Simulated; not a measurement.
CoC2S2N2, a known structure type with other elements, at an estimated volume

```
CELL_PARAMETERS angstrom
0.00000 3.75554 0.00000
5.33424 -1.87777 0.00000
1.60614 0.00000 -5.97833
ATOMIC_POSITIONS crystal
Co 0.00000 0.00000 0.00000
C 0.75861 0.51722 0.77800
C 0.24139 0.48278 0.22200
N 0.85963 0.71926 0.82342
N 0.14037 0.28074 0.17658
S 0.61030 0.22060 0.73320
S 0.38970 0.77940 0.26680
```

Method: r2SCAN, no spin polarisation; PAW, plane waves to 500 eV, 7×7×4 Γ-centred mesh, fermi-dirac occupations (width 0.1 eV), atoms fixed. The cell carries a charge of +1 e on a uniform background.

Forces: The largest is on C2 (and as large on other atoms): 2.11 eV/Å, components (1.87, 0.00, -0.98). It makes 15° with the line to a nearest neighbour, N4 at 1.18 Å, pointing towards it.
Band edges: Within 0.7 eV of the edges, the states project mainly on Co d (60 %) and S p (24 %) below the gap and on Co d (58 %) and S p (25 %) above it.
Electronic structure: The gap is 1.04 eV, indirect (the least direct gap found is 1.16 eV).

Origin: a known structure type with other elements, at an estimated volume, so it need not be a known compound. Caveats: no spin polarisation, so a magnetic state may lie lower; atoms or cell far from equilibrium; charged cell with a uniform background.

Cost: the run behind this (7 atoms in its input) took 2.8 min of wall time on one thread (processor not recorded). The program was a development build.
